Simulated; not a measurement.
Cu Kα1 powder pattern (kinematic, no thermal factors).
```csv
2θ (°),relative intensity
16.75,67
17.32,100
24.19,10
24.59,20
27.54,12
32.41,15
33.88,27
35.05,31
38.29,26
39.08,14
39.35,43
42.31,9
43.04,20
44.20,6
49.54,22
50.41,6
51.83,3
52.07,3
52.88,34
53.49,2
53.70,1
55.06,1
55.09,5
56.86,10
59.69,2
59.72,4
62.12,6
63.58,3
64.11,3
65.03,2
65.75,4
66.96,5
67.86,12
71.28,3
74.01,3
74.06,2
76.06,5
76.55,2
76.69,2
76.74,8
79.23,6
79.40,4
80.52,2
81.86,3
81.98,5
83.98,3
84.59,9
84.64,2
86.59,12
89.19,6
```

The pattern is computed from a structure relaxed with DFT PBE, scalar-relativistic, plane waves, PAW. No spin polarisation. Its elements are Cl, Y.

Problem. Give the structure.

Solution. YCl3.
Space group P4/mbm (No. 127). a = 7.236 Å, b = 7.236 Å, c = 5.288 Å, α = 90.00°, β = 90.00°, γ = 90.00°
```tsv
atom	site	symmetry	x	y	z
Y	2a	4/m..	0.5000	0.5000	0.0000
Cl	4g	m.2m	0.8176	0.3176	0.0000
Cl	2b	4/m..	0.5000	0.5000	0.5000
```

A pattern alone doesn't exclude other cells with like lines; this is the one computed.

The structure comes from a generated guess; another structure or a mixture of phases may lie lower.

Wall times with 8 atoms in the input, where recorded: PBE cell relaxation, 99 s; PBE single point, 2.7 min. They ran on one thread of Intel Xeon at 2.7 GHz. The times give a sense of scale, and aren't a controlled comparison. The hosts were shared, so the times are rough. The program was a development build.
